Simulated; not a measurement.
# Lu, omega (AlB2-type): geometry optimisation

The calculation used DFT, RPBE, plane waves (420 eV) with PAW, scalar-relativistic. The PAW files were generated under PBE, with cores re-solved for the functional.

k-point mesh 7×7×9, Fermi-Dirac smearing 0.1 eV, no spin polarisation. Cell and atoms relax.

Starting structure:

```yaml
crystal:
  lattice:
    - [5.5034237973, 0.0, 0.0]
    - [-2.7517118986, 4.7661048162, 0.0]
    - [0.0, 0.0, 3.3735987877]
  atoms:
    - { symbol: Lu, position: [0.0, 0.0, 0.0] }
    - { symbol: Lu, position: [0.3333333333, 0.6666666667, 0.5] }
    - { symbol: Lu, position: [0.6666666667, 0.3333333333, 0.5] }
hamiltonian:
  xc: rpbe
  pseudopotentials:
    kind: paw
    paw:
      Lu: "pseudopotentials/Lu.paw"
basis:
  ecutwfc: 420
  fft_grid_basis: typed
kpoints:
  mp_grid: { grid: [7, 7, 9], shift: [0, 0, 0] }
magnetization:
  spin_polarized: false
scf:
  occupations: { method: fermi_dirac, width: 0.1 }
relax:
  max_steps: 60
  f_tol: 0.01
  cell: {}
```

**Question.** What cell does the relaxation end in?

**Answer.** P6/mmm with a = 5.528 Å, c = 3.458 Å (c/a = 0.626); 30.50 Å³ per atom against 29.50 at the start (3.4 %).

**Question.** How much energy does the relaxation gain?

**Answer.** 6.5 meV per atom.

Path of the relaxation (the plane waves are chosen anew near the end, which can shift the energy a little):

| step | E − E(final) (meV/atom) | V (Å³/atom) | P (GPa) | max force (eV/Å) |
| --- | --- | --- | --- | --- |
| 0 | 6.51 | 29.496 | 1.43 | 0.000 |
| 1 | 0.38 | 30.627 | -0.17 | 0.000 |
| 2 | 0.28 | 30.503 | -0.01 | 0.000 |
| 3 | 0.00 | 30.503 | 0.00 | 0.000 |

Run time: the RPBE relaxation behind this (3 atoms in its input) took 22 s (wall time) on 2 threads of Arm Neoverse V2. The host was shared with other jobs. The program was a development build.
